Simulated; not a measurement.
# LiCl: phonon heat capacity and phonon entropy against temperature

Harmonic vibrational free energy, entropy and heat capacity at constant volume, per atom, from the force constants of a q mesh, imaginary modes left out; plane waves with PAW datasets, Gamma-centred k mesh. The results are calculated, by an electronic-structure code.

Structure of every row (space group F-43m, No. 216):
```
cell vectors (Å)
   0.0000     2.7578     2.7578
   2.7578     0.0000     2.7578
   2.7578     2.7578     0.0000
atoms (fractions of the cell vectors)
Li  0.75000  0.75000  0.75000
Cl  0.50000  0.50000  0.50000
```

Settings of every row: functional PBE; dispersion none; spin none; wave cutoff 420 eV; k mesh 8x8x8; occupations fixed; smearing width 0 eV; pressure 0 GPa; phonon method linear response; q mesh 4x4x4.

Limits: phonon interpolation lacks quadrupole term; the cell comes from a prototype or a list of computed structures and needn't be the stable phase.

| row | temperature (K) | phonon heat capacity (kB/atom) | phonon entropy (kB/atom) | phonon free energy (meV/atom) |
| --- | --- | --- | --- | --- |
| 1 | 200 | 2.374 | 2.467 | 21.8 |
| 2 | 300 | 2.684 | 3.498 | -4.1 |
| 3 | 400 | 2.813 | 4.29 | -37.8 |
| 4 | 500 | 2.878 | 4.926 | -77.6 |
| 5 | 600 | 2.914 | 5.454 | -122.4 |
| 6 | 700 | ? | ? | ? |
| 7 | 800 | 2.951 | 6.298 | -224 |
| 8 | 900 | 2.961 | 6.646 | -279.8 |
| 9 | 1000 | 2.968 | 6.959 | -338.4 |

Question: what phonon heat capacity and phonon entropy should row 6 give?

Worked fit of phonon heat capacity. At high temperature a harmonic heat capacity falls short of its limit by a term in 1/T², so take t = (100 K / T)². The shown rows have t = 0.25, 0.11111, 0.0625, 0.04, 0.02778, 0.01562, 0.01235, 0.01. Least squares give phonon heat capacity = 2.9988 − 3.1119 × t + 2.453 × t² kB/atom; a straight line predicts inner rows, each left out in turn, worse (root mean square 0.014 against 0.00097 kB/atom). The rows lie off it by 0.000, 0.001, -0.001, 0.000, 0.000, 0.000, 0.000, 0.000. The constant, 2.9988 kB/atom, is to be held against the harmonic limit of 3 k_B an atom. The withheld row has t = 0.02041, so the fit gives 2.9988 − 3.1119 × (0.02041) + 2.453 × (0.02041)² = 2.936 kB/atom.

The calculation gave 2.936 kB/atom. The fit meets it to the printed digit.

Worked fit of phonon entropy. Entropy rises as the heat capacity times the change of ln T, so take t = ln(T / 300 K). The shown rows have t = -0.4055, 0, 0.2877, 0.5108, 0.6931, 0.9808, 1.0986, 1.204. Least squares give phonon entropy = 3.5138 + 2.66951 × t + 0.16566 × t² kB/atom; a straight line predicts inner rows, each left out in turn, worse (root mean square 0.041 against 0.012 kB/atom). The rows lie off it by 0.008, -0.016, -0.006, 0.005, 0.010, 0.007, 0.000, -0.009 (root mean square 0.0087 kB/atom), a smooth pattern that one more power would take up: the form is only approximate. The slope at t = 0, 2.67 kB/atom, estimates the heat capacity at 300 K. The withheld row has t = 0.8473, so the fit gives 3.5138 + 2.66951 × (0.8473) + 0.16566 × (0.8473)² = 5.895 kB/atom.

The calculation gave 5.905 kB/atom. The fit lies 0.010 kB/atom (0.22 % of the column's range) below it; its largest miss of a shown row is 0.016 kB/atom.

The other values of row 6: phonon free energy -171.3 meV/atom.

Time and hardware: the PBE phonon run behind this needed 3 min (wall time) on one thread of Arm Neoverse V1, with a peak memory of 0.68 GiB. The command was `dft run input.yaml --threads 1 --pin off --max-ram 2048MiB --backend cpu --events-out ev --progress --plain --runs-dir out`. The host was shared with other jobs. The program was a development build.
